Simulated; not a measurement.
Level of theory: DFT PBE, scalar-relativistic, plane waves, PAW. The screen uses 420 eV, coarse Γ-centred meshes (up to 0.6 Å⁻¹ on the start cell), Gaussian smearing of 0.2 eV, tolerances of 0.08 eV/Å and 0.8 GPa and 16 steps at most, with the symmetry of each start kept. Magnetic atoms start with parallel moments. Energies are free energies per atom, good to about 0.1 eV/atom between metallic cells, end volumes are rough, and groups of ends are read at 0.1 Å.

Two trial cells of Cd3CuO, not yet relaxed:

A.

```yaml
crystal:
  lattice:
    - [5.41322, 0.00000, 0.00000]
    - [-2.70661, 4.68799, 0.00000]
    - [0.00000, 0.00000, 3.88866]
  atoms:
    - { symbol: Cd, position: [0.49949, 0.50051, 0.00000] }
    - { symbol: Cd, position: [0.49949, 0.99898, 0.00000] }
    - { symbol: Cd, position: [0.00102, 0.50051, 0.00000] }
    - { symbol: Cu, position: [0.00000, 0.00000, 0.00000] }
    - { symbol: O, position: [0.00000, 0.00000, 0.50000] }
```

B.

```yaml
crystal:
  lattice:
    - [5.16563, 0.00000, 0.00000]
    - [-2.58282, 4.47357, 0.00000]
    - [0.00000, 0.00000, 3.87649]
  atoms:
    - { symbol: Cd, position: [0.49516, 0.00000, 0.00000] }
    - { symbol: Cd, position: [0.00000, 0.49516, 0.00000] }
    - { symbol: Cd, position: [0.50484, 0.50484, 0.00000] }
    - { symbol: Cu, position: [0.00000, 0.00000, 0.00000] }
    - { symbol: O, position: [0.00000, 0.00000, 0.50000] }
```

Task: Which is lower as given, and which after relaxing?

Result: As given, A is lower by 0.21 eV/atom. Relaxed, both fall into the same structure. A goes from P-6m2 at 19.7 Å³/atom to P6/mmm at 21.0 Å³/atom and gains 0.14 eV/atom. B goes from P-62m at 17.9 Å³/atom to P6/mmm at 21.0 Å³/atom and gains 0.36 eV/atom. The closest pair in A goes from Cu–O at 1.94 Å to Cu–O at 1.78 Å. The closest pair in B goes from Cu–O at 1.94 Å to Cu–O at 1.77 Å. At the end, in A: Cd is surrounded by 4 Cd at 2.92 Å, 2 Cu at 2.92 Å, 4 O at 3.42 Å and 2 Cd at 3.55 Å; around Cu lie 2 O at 1.78 Å and 6 Cd at 2.92 Å; around O lie 2 Cu at 1.78 Å and 12 Cd at 3.42 Å. The lowest end among all the guesses of this search lies 0.21 eV/atom under the better of the two.

No Hubbard U is applied to the 3d shell of Cu. The starting moments died out in these cells; another start or a finer mesh might hold them.

Timing: of two of the runs behind this (PBE cell relaxation; inputs of 5 atoms), the shorter took 34 s of wall time and the longer 43 s, on one thread of AMD EPYC 9R45 (Zen 5). Launch command: `dft run input.yaml --threads 1 --pin off --max-ram 2560MiB --backend cpu --events-out ev --progress --plain --runs-dir out`. The hosts were shared, and the program was a development build.
